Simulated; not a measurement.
## two structures of NbTe2: a comparison of enthalpies under pressure, step by step

Program: the DFT code, driven from Python.

Notebook, run cell by cell (the value of a cell's last expression is shown):

In [1]:
```python
import warnings

import dft as az
import numpy as np
from tabulate import tabulate
```

In [2]:
```python
def alb2(a_site, b_site, a):
    return (
        az.Lattice.from_parameters(a, a, 1.1 * a, alpha=90, beta=90, gamma=120)
        .space_group(191)
        .atom(a_site, (0, 0, 0))
        .atom(b_site, (1 / 3, 2 / 3, 0.5))
    )
```

In [3]:
```python
def fluorite(A, B, a):
    return (
        az.Lattice.fcc(a)
        .space_group(225)
        .atom(A, (0, 0, 0))
        .atom(B, (0.25, 0.25, 0.25))
        .primitive()
    )
```

In [4]:
```python
def run_phase(name, crystal, pressure=0.0):
    calc = crystal.calculation()
    calc = calc.functional("pbe")
    calc = calc.basis(500)
    calc = calc.kpoints(spacing=0.27).occupations("fermi_dirac", width=0.1)
    calc = calc.relax(force_tolerance=0.03, cell=True, pressure=pressure)
    return calc.run(threads=1)
```

In [5]:
```python
def volume_per_atom(outcome):
    return abs(np.linalg.det(outcome.lattice.cell_ang)) / len(outcome.lattice.sites)
```

In [6]:
```python
warnings.simplefilter("ignore", az.DeckWarning)
```

In [7]:
```python
phases = {}
phases["AlB2"] = alb2("Nb", "Te", 4.2)
phases["fluorite"] = fluorite("Nb", "Te", 6.68)
```

In [8]:
```python
pressures = [0, 10, 20, 30]
enthalpy, volume = {name: [] for name in phases}, {name: [] for name in phases}
for p in pressures:
    for name, crystal in phases.items():
        o = run_phase(name, crystal, pressure=p)
        volume[name].append(volume_per_atom(o))
        enthalpy[name].append(o.report["energy_sigma0_ev"] / len(o.lattice.sites) + p * volume[name][-1] / 160.21766)
gap = np.array(enthalpy["fluorite"]) - np.array(enthalpy["AlB2"])
rows = [(p, va, vb, 1000 * d) for p, va, vb, d in zip(pressures, volume["AlB2"], volume["fluorite"], gap)]
print(tabulate(rows, headers=["P (GPa)", "V AlB2 (A^3/atom)", "V fluorite (A^3/atom)", "H(fluorite) - H(AlB2) (meV/atom)"], floatfmt=".4f", tablefmt="simple"))
crossings = [p0 - g0 * (p1 - p0) / (g1 - g0) for p0, p1, g0, g1 in zip(pressures, pressures[1:], gap, gap[1:]) if g0 * g1 < 0]
print("crossing near", [round(float(p), 1) for p in crossings], "GPa") if crossings else print("no crossing in this range")
```
```text
  P (GPa)    V AlB2 (A^3/atom)    V fluorite (A^3/atom)    H(fluorite) - H(AlB2) (meV/atom)
---------  -------------------  -----------------------  ----------------------------------
        0              24.4500                  27.0035                           -731.3808
       10              22.0833                  24.3433                           -583.1444
       20              20.5484                  22.6243                           -448.5280
       30              19.4178                  21.3311                           -323.7117
no crossing in this range
```

Reading the output:
- Absolute energies stand on the zero of these potentials, so only differences at equal settings mean something.
- No spin polarisation was allowed.
- At a fixed pressure a relaxation lowers the enthalpy F + PV, while F alone can rise.
- For the metals among these phases the mesh is modest: differences between phases can be off by up to 40 meV an atom.
- Only these two structures are compared, at zero temperature and with their symmetry kept; either may be hypothetical, and another phase may be lower than both. Differences under about 40 meV an atom lie within the error of mesh and functional.
- The cells are prototypes set up for this calculation and needn't exist.
- Finished in 7.6 min on 1 thread of Arm Neoverse V1, on a shared host, peak memory 0.49 GiB.

(Lines on the test bed's own set-up are left out of the output.)
